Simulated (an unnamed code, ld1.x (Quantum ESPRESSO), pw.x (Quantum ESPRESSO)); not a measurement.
Ba (Z = 56): does the PAW potential hold in the solid?

Ba, PAW, made with ld1.x (Quantum ESPRESSO) 7.5 (PBE, scalar-relativistic). Core [Kr] 4d10, reference 5s2 5p6 5d0.5 6s1.5 6p0. Waves: 5s (bound): rcut 2.15, rcutus 2.85 bohr; 6s (bound): rcut 2.15, rcutus 2.85 bohr; 5p (bound): rcut 2.50, rcutus 2.95 bohr; 6p (bound, empty): rcut 2.50, rcutus 2.95 bohr; 5d (bound): rcut 2.40, rcutus 2.95 bohr; 5d channel at 3.8 Ry: rcut 2.40, rcutus 2.95 bohr. Local part: all-electron potential smoothed inside 2.30 bohr (lloc = -1). Core correction: Bessel-smoothed model core inside 2.85 bohr. Augmentation charge: BESSEL, radius 2.45 bohr.

Atomic tests: largest excitation error: +37 meV (all-electron minus pseudo) for 5s1 5p6 5d0 6s2 6p0, out of 7 test configurations; lowest eigenvalue of the overlap operator: -0.04 (p channel); it is negative, so in a basis up to 400 Ry S is not positive definite.

Crystal test: bcc Ba in pw.x 7.5, no spin, 9³ k-points, Fermi–Dirac smearing 0.01 Ry, cutoffs 40/320 Ry. The lattice is a test structure that the element need not adopt, and mesh and smearing are coarse.

pw.x input:

```
&control
  calculation='scf', prefix='x', pseudo_dir='./', outdir='./tmp', tstress=.true., disk_io='low'
/
&system
  ibrav=0, nat=1, ntyp=1, ecutwfc=40, ecutrho=320, nbnd=12,
  occupations='smearing', smearing='fd', degauss=0.01
/
&electrons
  conv_thr=1e-09, mixing_beta=0.4, electron_maxstep=70
/
ATOMIC_SPECIES
Ba 1.0 Ba.UPF
CELL_PARAMETERS angstrom
  -2.51468688 2.51468688 2.51468688
  2.51468688 -2.51468688 2.51468688
  2.51468688 2.51468688 -2.51468688
ATOMIC_POSITIONS crystal
Ba 0.0000 0.0000 0.0000
K_POINTS automatic
9 9 9 0 0 0
```

```bash
pw.x < Ba.scf.in > Ba.scf.out
```

Task: How does the run end?

Result: Failed (cdiaghg: S matrix not positive definite). The atomic test gives a lowest overlap eigenvalue of -0.04 in the p channel. The ghost test of this file was not conclusive. Its overlap operator is not positive definite. The log shows:

```
Message from routine setup:
     using ibrav=0 with symmetry is DISCOURAGED, use correct ibrav instead
     lattice parameter (alat)  =       8.2308  a.u.
     unit-cell volume          =     429.2481 (a.u.)^3
     number of electrons       =        10.00
     number of Kohn-Sham states=           12
     kinetic-energy cutoff     =      40.0000  Ry
     charge density cutoff     =     320.0000  Ry
     scf convergence threshold =      1.0E-09
     Exchange-correlation= SLA  PW   PBX  PBC
     number of k points=    35  Fermi-Dirac smearing, width (Ry)=  0.0100
     iteration #  1     ecut=    40.00 Ry     beta= 0.40
     total energy              =    -436.18493105 Ry
     estimated scf accuracy    <       0.00820477 Ry
     iteration #  2     ecut=    40.00 Ry     beta= 0.40
     total energy              =    -436.18464895 Ry
     estimated scf accuracy    <       0.00193235 Ry
     iteration #  3     ecut=    40.00 Ry     beta= 0.40
     total energy              =    -436.18502964 Ry
     estimated scf accuracy    <       0.00012519 Ry
     iteration #  4     ecut=    40.00 Ry     beta= 0.40
     Error in routine cdiaghg (45):
     S matrix not positive definite
```
